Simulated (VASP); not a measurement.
A run of VASP 6.6.1:

File INCAR:

```
PREC = Accurate
ENCUT = 520
EDIFF = 1E-6
ISMEAR = 0
SIGMA = 0.01
LREAL = F
LASPH = T
NELM = 80
ALGO = Normal
ISIF = 2
LWAVE = F
LCHARG = F
METAGGA = R2SCAN
LMIXTAU = T
NBANDS = 16
```

The input KPOINTS:

```
regular mesh
0
Gamma
  8 8 8
```

File POSCAR:

```
ZnSe
1.0
   -0.0853502765      2.7470704040      2.7470704040
    2.7470704040     -0.0853502765      2.7470704040
    2.7470704040      2.7470704040     -0.0853502765
Zn Se
1 1
Direct
   -0.0032026823     -0.0032026823     -0.0032026823
    0.2532026823      0.2532026823      0.2532026823
```

Potentials or basis: VASP PAW PBE potentials, release 64 (Zn, Se).

Command:

```sh
$ cat potpaw_PBE.64/Zn/POTCAR potpaw_PBE.64/Se/POTCAR > POTCAR
$ mpirun -np 1 vasp_std > vasp.out
```

Hardware: 1 thread of Intel(R) Xeon(R) Platinum 8375C CPU @ 2.90GHz (Ice Lake) (shared host).

**Question.** How long does it take, and how much memory?

**Answer.** Wall time 3.7 min on 1 thread of Intel(R) Xeon(R) Platinum 8375C CPU @ 2.90GHz (Ice Lake), with other jobs on the host, peak memory 0.19 GiB. Counts: scf iterations 17, k points 65.
